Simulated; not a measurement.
Method: DFT PBE, scalar-relativistic, plane waves, PAW. The final run on the 16-atom cell used 420 eV, a Γ-centred 4×4×4 mesh, 0.02 eV smearing and no spin polarisation.

Formation energies are uncorrected and refer to the elements' standard structures at the same level.

Q: Give a relaxed trial structure of an orthorhombic semiconductor made of Be, Cd and S, with a gap near 1.7 eV, a formation energy near −0.74 eV/atom and about 23 Å³ per atom, in a cell of 16 atoms.

A: BeCd3S4, space group Pmn2_1 (No. 31). Around Be lie 4 S at 2.13–2.14 Å; Cd on a site of symmetry 1 has 4 S at 2.54–2.56 Å; Cd on a site of symmetry m is surrounded by 4 S at 2.55–2.59 Å; around S on a site of symmetry m lie 1 Be at 2.13 Å and 3 Cd at 2.54–2.55 Å; 2 more sites not described.

```cif
data_structure
_symmetry_space_group_name_H-M 'P 1'
_symmetry_Int_Tables_number 1
_cell_length_a 7.9645
_cell_length_b 6.9092
_cell_length_c 6.5433
_cell_angle_alpha 90.000
_cell_angle_beta 90.000
_cell_angle_gamma 90.000
_cell_volume 360.06
loop_
_atom_site_label
_atom_site_type_symbol
_atom_site_fract_x
_atom_site_fract_y
_atom_site_fract_z
_atom_site_occupancy
Be1 Be 0.00000 0.82700 0.99300 1
Be2 Be 0.50000 0.17300 0.49300 1
Cd1 Cd 0.74732 0.67217 0.49669 1
Cd2 Cd 0.25268 0.67217 0.49669 1
Cd3 Cd 0.00000 0.15095 0.49304 1
Cd4 Cd 0.24732 0.32783 0.99669 1
Cd5 Cd 0.75268 0.32783 0.99669 1
Cd6 Cd 0.50000 0.84905 0.99304 1
S1 S 0.00000 0.82102 0.31841 1
S2 S 0.00000 0.11771 0.88407 1
S3 S 0.22153 0.68264 0.88655 1
S4 S 0.77847 0.68264 0.88655 1
S5 S 0.50000 0.17898 0.81841 1
S6 S 0.50000 0.88229 0.38407 1
S7 S 0.27847 0.31736 0.38655 1
S8 S 0.72153 0.31736 0.38655 1
```

The volume per atom is 22.50 Å³, the density is 4.38 g/cm³ and the energy over the elements is −0.736 eV/atom. The gap on the 4×4×4 mesh of the 16-atom cell is 1.66 eV.

It was reached by relaxing an invented guess, and it needn't be the stable form of this composition. The answer needn't be unique; the calculation gave this one.

Kohn–Sham gaps at this level usually fall short of measured ones. The reference form of S is held partly by dispersion forces, which this level lacks. A later test with randomly moved atoms came back to the same energy, though modes that don't fit the test's cell weren't probed.

Time and hardware: of two of the runs behind this (PBE cell relaxation; inputs of 16 atoms), the shorter took 87 s of wall time and the longer 5.2 min, on one thread of Intel Xeon Platinum 8259CL (Skylake/Cascade Lake). Launch command: `dft run input.yaml --threads 1 --pin off --max-ram 2560MiB --backend cpu --events-out ev --progress --plain --runs-dir out`. The hosts were shared, and the program was a development build.
